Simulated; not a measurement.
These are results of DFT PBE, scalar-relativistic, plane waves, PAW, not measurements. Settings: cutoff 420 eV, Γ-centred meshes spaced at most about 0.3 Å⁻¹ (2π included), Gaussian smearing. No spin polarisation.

All energies are static (0 K, no zero-point motion).

Compare these two cells of Zn₃SeS₂, each relaxed at this level.

A.

```
Zn Se S
1.0
     3.91584    0.00000    0.00000
    -1.95792    3.39122    0.00000
     0.00000    0.00000   19.21942
Zn Se S
6 2 4
Direct
  0.00000 0.00000 0.00510
  0.00000 0.00000 0.50510
  0.33333 0.66667 0.16671
  0.66667 0.33333 0.66671
  0.66667 0.33333 0.32846
  0.33333 0.66667 0.82846
  0.66667 0.33333 0.45742
  0.33333 0.66667 0.95742
  0.00000 0.00000 0.12771
  0.00000 0.00000 0.62771
  0.33333 0.66667 0.28960
  0.66667 0.33333 0.78960
```

B.

```
Zn Se S
1.0
    -1.95879    1.95879    8.30710
     1.95879   -1.95879    8.30710
     1.95879    1.95879   -8.30710
Zn Se S
3 1 2
Direct
  0.66071 0.66071 0.00000
  0.00000 0.00000 0.00000
  0.33929 0.33929 0.00000
  0.75000 0.25000 0.50000
  0.08035 0.58035 0.50000
  0.41965 0.91965 0.50000
```

**Question.** Which form is favoured at zero pressure, and by what margin per atom?

**Answer.** B is lower, by 4 meV/atom. A has space group P6_3mc (No. 186), 21.3 Å³/atom and a gap of 1.45 eV on its mesh; B has Se and S ordered on zinc blende sites, space group I-4m2 (No. 119), 21.2 Å³/atom and a gap of 1.63 eV. Counting S or Se atoms around Zn (for each partner element, those within 1.25 times its shortest distance or 1.15 times the sum of covalent radii, where it is the nearest in units of that sum or under 1.3), A and B both have Zn 4. Both come from invented guesses.

Kohn–Sham gaps at this level usually fall short of measured ones. Cells relaxed within their symmetry can be saddle points.
